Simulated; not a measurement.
## LuSb: frozen-core PAW against all-electron methods

```
Lu Sb
1.0
     5.18537    0.00000    0.00000
    -2.59269    4.49066    0.00000
     0.00000    0.00000    6.03375
Lu Sb
2 2
Direct
  0.33333 0.66667 0.93800
  0.66667 0.33333 0.43800
  0.33333 0.66667 0.43800
  0.66667 0.33333 0.93800
```

Atoms are numbered in the order listed.

The conventional cell has a = 5.185 Å, b = 5.185 Å, c = 6.034 Å, α = 90.00°, β = 90.00°, γ = 120.00°. Lu (atom 1) is surrounded by 5 Sb at 2.99 to 3.02 Å. Around Sb (atom 3) lie 5 Lu at 2.99 to 3.02 Å.

The cell was built from the wurtzite type and relaxed in the same program, and has space group P6_3/mmc; it needn't be a known or the stable phase. The relaxation left the symmetry of that type.

No spin–orbit coupling, which matters for the heavy atoms here.

Methods: DFT, PBE, PAW with the program's default frozen-core files, scalar-relativistic; DFT, PBE, all-electron LAPW, scalar-relativistic.

For PAW: a Γ-centred 8×8×5 k mesh, Fermi–Dirac smearing of 0.08 eV, cutoff 420 eV, no spin polarisation. LAPW targets a basis error of 1 meV/atom. The runs share mesh, smearing and spin set-up. Plane-wave (PAW) pressures include the program's estimate of the Pulay term.

Stress and pressure are positive in compression.

Levels count from the Fermi level.

PAW results:

```
                      quantity     PAW
                pressure (GPa)    0.02
highest filled level at M (eV)  -0.472
  lowest empty level at M (eV)   0.453
highest filled level at A (eV)  -2.147
  lowest empty level at A (eV)   2.274
```

(1) What does LAPW (all electrons) give for the same quantities?

## Answers

(1) 
| quantity | LAPW |
| --- | --- |
| pressure (GPa) | 0.03 |
| highest filled level at M (eV) | -0.471 |
| lowest empty level at M (eV) | 0.453 |
| highest filled level at A (eV) | -2.146 |
| lowest empty level at A (eV) | 2.275 |

Cost: of two timed runs behind this (inputs of 4 atoms), the shorter took 67 s of wall time and the longer 2.3 min, on one thread of Arm Neoverse V1. Launch command: `dft run input.yaml --threads 1 --pin off --max-ram 4096MiB --backend cpu --events-out ev --progress --plain --runs-dir out`. The hosts were shared, so the times are rough. The program was a development build.
